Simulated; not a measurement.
# Zr$_{3}$Sn, a strained cell with displaced atoms

```
Sn Zr
1.0
     5.69980   -0.01757    0.03357
    -0.01757    5.65497    0.01153
     0.03357    0.01153    5.70054
Sn Zr
2 6
Direct
  0.00783 0.99815 0.01232
  0.49644 0.48804 0.50571
  0.25063 0.99201 0.51075
  0.48468 0.74552 0.98627
  0.73153 0.00206 0.48946
  0.50929 0.24179 0.00549
  0.99447 0.49284 0.73586
  0.99420 0.48565 0.24893
```

Level: PBE, no spin polarisation; 420 eV; 3×3×3 (shifted by 0.5, 0.5, 0 steps) mesh; fermi-dirac occupations (width 0.1 eV); the program, fixed geometry.

**Question.** What do density and ELF say about some of the short contacts?

**Answer.** Zr–Zr at 2.74 Å: least valence density 0.34 e/Å³ and ELF 0.24 there. Sn–Zr at 3.07 Å: least valence density 0.20 e/Å³ and ELF 0.22 there. These are pseudo-fields; inside the PAW spheres they differ from the all-electron ones.

**Question.** Give the Bader charges.

**Answer.** Bader charges in e: Zr +0.46 to +0.51, Sn -1.47. In the mean Zr gives up most and Sn takes most.

**Question.** Where is the largest force?

**Answer.** The largest is on Zr5: 1.15 eV/Å, components (1.00, -0.41, 0.41). It makes 148° with the line to a nearest neighbour, Zr3 at 2.74 Å, pointing away from it.

**Question.** Metal or insulator?

**Answer.** It is a metal, with about 11 states/eV a cell as the mean within 0.25 eV of the Fermi level, mostly Zr d (84 %).

**Question.** Is it stable against the elements?

**Answer.** -0.34 eV an atom against the elements' usual phases (free molecules for gases, crystals otherwise, with no correction for O₂ or N₂), so it is bound against them; other compounds may still compete. Relaxing would lower it.

**Question.** Is the cell too large or too small?

**Answer.** The pressure is -1.8 GPa (compression positive), so with the atoms held at these fractions the cell would first shrink; the forces are large, so a full relaxation may end otherwise. The principal stresses -2.7, -1.7, -0.9 GPa differ, so its shape would change too.

Origin: a strained cell with displaced atoms, so it need not be a known compound. Caveats: many states at the Fermi level without spin polarisation, so a magnetic state may lie lower; the k mesh is coarse if the cell is a metal.

Cost: the run behind this (8 atoms in its input) needed 73 s on 2 threads (processor not recorded). The program was a development build.
